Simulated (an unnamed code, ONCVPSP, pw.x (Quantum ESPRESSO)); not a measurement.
## Ge: does the ONCV potential hold in the solid?

Ge (Z = 32), optimised norm-conserving Vanderbilt (ONCV), made with ONCVPSP 4.0.1.1 (patched build) (PBE, scalar-relativistic). Core [Ar] 3d10, reference 4s2 4p2. Waves: 4s: rc 1.65 bohr, ncon 4, nbas 8, qcut 3.4 1/bohr, 2 projectors, debl 2.9 Ha; 4p: rc 2.30 bohr, ncon 3, nbas 6, qcut 4.3 1/bohr, 2 projectors, debl 2.6 Ha; d scattering state at 0.11 Ha: rc 2.25 bohr, ncon 4, nbas 9, qcut 4.4 1/bohr, 1 projector. Local part: polynomial inside 1.30 bohr (lpopt 5, dvloc0 0 Ha). Core correction: Teter function, fcfact 2.25, rcfact 1.6.

Atomic tests: cutoffs needed: 25 Ha and 58 Ha (the cutoffs (Ha) at which the residual kinetic energy of the hardest occupied pseudo-wave falls to 1 and 0.1 mHa per electron); ghost test: no bound ghost flagged; GHOST(+) flagged for s at 105.8 eV; largest excitation error: -482 meV (all-electron minus pseudo) for 4s1 4p0, out of 4 test configurations.

Crystal test: bcc Ge in pw.x 7.5, no spin, 14³ k-points, Fermi–Dirac smearing 0.01 Ry, cutoffs 135/540 Ry. The reference is all-electron LAPW (unnamed code) with the same functional, mesh and smearing; V0 and B0 come from Birch–Murnaghan fits to the pressures at five volumes. Errors are pseudo minus all-electron; Δ is the rms difference of the E(V) curves that follow from these fits, minima aligned, over ±6 % about the mean V0. Mesh and smearing are coarse, so the numbers serve the comparison and aren't converged zero-temperature values; the lattice is a test structure that the element need not adopt.

All-electron: a0 = 3.377 Å (V0 = 19.26 Å³/atom), B0 = 64.5 GPa.

Q: How far does the potential miss the all-electron equation of state?

A: mean pressure error (GPa): -1.41; a0 (Å): 3.352; a0 error (%): -0.74; B0 error (%): +4.3; Δ (meV/atom): 6.1. This is a poor potential for the solid.

```tsv
V (Å³/atom)	P all-electron (GPa)	P pseudo (GPa)
18.392	3.30	1.70
18.876	1.36	-0.14
19.360	-0.33	-1.73
19.844	-1.80	-3.11
20.328	-3.08	-4.30
```

Q: At the middle volume, how do free energy and pressure move when the wave cutoff is lowered (ecutrho kept at four times it)?

A:

```tsv
cutoff (Ry)	shift of F (meV/atom)	shift of P (GPa)
61	+33.0	-0.43
81	+24.1	+0.02
108	+10.0	-0.38
```

Input at the middle volume:

```
&control
  calculation='scf', prefix='x', pseudo_dir='./', outdir='./tmp', tstress=.true., disk_io='low'
/
&system
  ibrav=0, nat=1, ntyp=1, ecutwfc=135, ecutrho=540, nbnd=9,
  occupations='smearing', smearing='fd', degauss=0.01
/
&electrons
  conv_thr=1e-09, mixing_beta=0.4, electron_maxstep=70
/
ATOMIC_SPECIES
Ge 1.0 Ge.UPF
CELL_PARAMETERS angstrom
  -1.69153811 1.69153811 1.69153811
  1.69153811 -1.69153811 1.69153811
  1.69153811 1.69153811 -1.69153811
ATOMIC_POSITIONS crystal
Ge 0.0000 0.0000 0.0000
K_POINTS automatic
14 14 14 0 0 0
```

```bash
pw.x < Ge.scf.in > Ge.scf.out
```

Lines of the output:

```
Message from routine setup:
     using ibrav=0 with symmetry is DISCOURAGED, use correct ibrav instead
     lattice parameter (alat)  =       5.5366  a.u.
     unit-cell volume          =     130.6478 (a.u.)^3
     number of electrons       =         4.00
     number of Kohn-Sham states=            9
     kinetic-energy cutoff     =     135.0000  Ry
     charge density cutoff     =     540.0000  Ry
     scf convergence threshold =      1.0E-09
     Exchange-correlation= PBE
     number of k points=   104  Fermi-Dirac smearing, width (Ry)=  0.0100
     iteration #  1     ecut=   135.00 Ry     beta= 0.40
     total energy              =      -8.96147879 Ry
     estimated scf accuracy    <       0.00199758 Ry
     iteration #  2     ecut=   135.00 Ry     beta= 0.40
     total energy              =      -8.96129620 Ry
     estimated scf accuracy    <       0.00058864 Ry
     iteration #  3     ecut=   135.00 Ry     beta= 0.40
     c_bands:  1 eigenvalues not converged
     total energy              =      -8.96133761 Ry
     estimated scf accuracy    <       0.00000247 Ry
     iteration #  4     ecut=   135.00 Ry     beta= 0.40
     total energy              =      -8.96133898 Ry
     estimated scf accuracy    <       0.00000007 Ry
     iteration #  5     ecut=   135.00 Ry     beta= 0.40
     total energy              =      -8.96133901 Ry
     estimated scf accuracy    <       0.00000001 Ry
     iteration #  6     ecut=   135.00 Ry     beta= 0.40
     the Fermi energy is     7.4888 ev
!    total energy              =      -8.96133901 Ry
     estimated scf accuracy    <          2.6E-10 Ry
     smearing contrib. (-TS)   =      -0.00193847 Ry
     The total energy is F=E-TS. E is the sum of the following terms:
     one-electron contribution =       3.71760420 Ry
     hartree contribution      =       0.08605389 Ry
     xc contribution           =      -3.65513776 Ry
     ewald contribution        =      -9.10792087 Ry
     convergence has been achieved in   6 iterations
          total   stress  (Ry/bohr**3)                   (kbar)     P=      -17.29
```

The run at the middle volume (104 k-points, 6 iterations) took about 36 s on one core of a shared host (Neoverse-V2, 96 threads, 742 GiB, load 35).
